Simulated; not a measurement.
Theory: DFT PBE, scalar-relativistic, plane waves, PAW. All cells share a 420 eV cutoff and Γ-centred k meshes spaced at most about 0.3 Å⁻¹ (about 0.25 or finer for metals, 2π included). No cell keeps a magnetic moment.

Temperature and zero-point effects are left out.

Two forms of NbAg3Te3 were relaxed alike.

A.

```cif
data_structure
_symmetry_space_group_name_H-M 'P4mm'
_symmetry_Int_Tables_number 99
_cell_length_a 5.1880
_cell_length_b 5.1880
_cell_length_c 6.3066
_cell_angle_alpha 90.000
_cell_angle_beta 90.000
_cell_angle_gamma 90.000
_cell_volume 169.74
loop_
_atom_site_label
_atom_site_type_symbol
_atom_site_symmetry_multiplicity
_atom_site_Wyckoff_symbol
_atom_site_fract_x
_atom_site_fract_y
_atom_site_fract_z
_atom_site_occupancy
Nb1 Nb 1 b 0.50000 0.50000 0.10874 1
Ag1 Ag 2 c 0.50000 0.00000 0.40196 1
Ag2 Ag 1 b 0.50000 0.50000 0.58719 1
Te1 Te 1 a 0.00000 0.00000 0.60834 1
Te2 Te 2 c 0.50000 0.00000 0.95429 1
```

B.

```cif
data_structure
_symmetry_space_group_name_H-M 'P4/mmm'
_symmetry_Int_Tables_number 123
_cell_length_a 3.8901
_cell_length_b 3.8901
_cell_length_c 12.4148
_cell_angle_alpha 90.000
_cell_angle_beta 90.000
_cell_angle_gamma 90.000
_cell_volume 187.87
loop_
_atom_site_label
_atom_site_type_symbol
_atom_site_symmetry_multiplicity
_atom_site_Wyckoff_symbol
_atom_site_fract_x
_atom_site_fract_y
_atom_site_fract_z
_atom_site_occupancy
Nb1 Nb 1 b 0.00000 0.00000 0.50000 1
Ag1 Ag 1 a 0.00000 0.00000 0.00000 1
Ag2 Ag 2 h 0.50000 0.50000 0.38854 1
Te1 Te 1 c 0.50000 0.50000 0.00000 1
Te2 Te 2 g 0.00000 0.00000 0.28447 1
```

Question: Which form is favoured at zero pressure, and by what margin per atom?

Answer: A is lower, by 28 meV/atom. A has space group P4mm (No. 99), 24.2 Å³/atom and no gap on its mesh; B has space group P4/mmm (No. 123), 26.8 Å³/atom and no gap. Counting Te atoms around Ag and Nb (those within 1.25 times the shortest such distance or 1.15 times the sum of covalent radii; a plus sign parts nearer from farther groups; the shortest distance is added where it is long for a bond; a slash parts the counts of unlike sites), A has Nb 4, Ag 3+1/8 from 3.5 Å and B has Nb 2, Ag 4. The denser one is the lower, and pressure would at first widen the difference. Even the lower one lies +0.14 eV/atom against the reference forms of the elements (uncorrected), so neither is stable at this level. Both come from invented guesses. The lowest form computed isn't among them: it has space group R3m (No. 160), 25.3 Å³/atom and lies 73 meV/atom below the best shown.

For metals, differences of a few meV/atom aren't resolved. Spin–orbit coupling, which can matter for Te, is left out. Cells relaxed within their symmetry can be saddle points. Some structure types and database cells were kept out of the candidates from the start, so a known form may be missing.
